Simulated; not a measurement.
Structure optimisation: gold, A15

All numbers below come from DFT, RPBE, plane waves (420 eV) with PAW, scalar-relativistic. The PAW files were generated under PBE, with cores re-solved for the functional.

k-point mesh 5×5×5, Fermi-Dirac smearing 0.1 eV, no spin polarisation. Cell and atoms relax.

Starting structure:

```yaml
crystal:
  lattice:
    - [5.1382604225, 0.0, 0.0]
    - [0.0, 5.1382604225, 0.0]
    - [0.0, 0.0, 5.1382604225]
  atoms:
    - { symbol: Au, position: [0.0, 0.0, 0.0] }
    - { symbol: Au, position: [0.5, 0.5, 0.5] }
    - { symbol: Au, position: [0.25, 0.0, 0.5] }
    - { symbol: Au, position: [0.75, 0.0, 0.5] }
    - { symbol: Au, position: [0.5, 0.25, 0.0] }
    - { symbol: Au, position: [0.5, 0.75, 0.0] }
    - { symbol: Au, position: [0.0, 0.5, 0.25] }
    - { symbol: Au, position: [0.0, 0.5, 0.75] }
hamiltonian:
  xc: rpbe
  pseudopotentials:
    kind: paw
    paw:
      Au: "pseudopotentials/Au.paw"
basis:
  ecutwfc: 420
  fft_grid_basis: typed
kpoints:
  mp_grid: { grid: [5, 5, 5], shift: [0, 0, 0] }
magnetization:
  spin_polarized: false
scf:
  occupations: { method: fermi_dirac, width: 0.1 }
relax:
  max_steps: 60
  f_tol: 0.01
  cell: {}
```

Question: What cell does the relaxation end in?

Answer: Pm-3n with a = 5.353 Å; 19.17 Å³ per atom against 16.96 at the start (13.1 %).

Question: How much energy does the relaxation gain?

Answer: 117.0 meV per atom.

Path of the relaxation (the plane waves are chosen anew near the end, which can shift the energy a little):

```csv
step,E − E(final) (meV/atom),V (Å³/atom),P (GPa),max force (eV/Å)
0,116.96,16.957,19.50,0.000
1,3.40,19.560,-2.09,0.000
2,0.88,19.274,-0.58,0.000
3,0.66,19.172,0.00,0.000
4,0.00,19.172,-0.01,0.000
```

Run time: the RPBE relaxation behind this (8 atoms in its input) took 8.6 s of wall time on 4 threads of Arm Neoverse V1, with a peak memory of 0.6 GiB. Launch command: `dft run input.yaml --threads 4 --pin off --max-ram 8192MiB --backend cpu --events-out ev --progress --plain --runs-dir out`. The host was shared with other jobs. The program was a development build.
